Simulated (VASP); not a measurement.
# ZnS: self-consistent run

ZnS, P3m1 (no. 156), 4 atoms in the cell. MS2; PAW potentials Zn, S (PBE set).

The cell is changed on purpose: last atom moved by 0.04 Å along z, cell strained by +1.0% along z.

What the run is for: stress.

## Input

INCAR:
```
SYSTEM = ZnS
METAGGA = MS2 ; ISMEAR = 0
SIGMA = 0.03 ; LWAVE = .False.
LCHARG = .False. ; ISIF = 2
PREC = Accurate ; LASPH = .True.
LREAL = .False. ; ALGO = Normal
EDIFF = 1E-7 ; NELM = 120
GGA_COMPAT = .False. ; ENCUT = 720
EFERMI = MIDGAP ; LMIXTAU = .True.
KPAR = 2 ; ADDGRID = .False.
```

KPOINTS:
```
Automatic mesh
0
Gamma
  13 13 7
  0 0 0
```

POSCAR:
```
ZnS
1.0
    3.8110000000      0.0000000000      0.0000000000
   -1.9055000000      3.3004228138      0.0000000000
    0.0000000000      0.0000000000      6.2963400000
Zn S
2 2
Direct
    0.6666666700      0.3333333300      0.5000000000
    0.3333333300      0.6666666700      0.0000000000
    0.6666666700      0.3333333300      0.8850000000
    0.3333333300      0.6666666700      0.3914164300
```

Commands:
```
cat potpaw_PBE.64/Zn/POTCAR potpaw_PBE.64/S/POTCAR > POTCAR
mpirun -np 2 vasp_std > vasp.out
```

## Result

- Pressure (GPa): -0.66
- Gap on the mesh (eV): 2.591
- Fermi level (eV): 3.109

Levels at the zone centre (eV from the valence top there):

| 1 | 2 | 3 |
|---|---|---|
| 0.000 | 0.000 | 2.591 |

The largest force is 0.620 eV/A.

VASP 6.6.1 took 833 s on 2 cores (Intel Xeon Platinum 8488C (Sapphire Rapids)), a shared host.
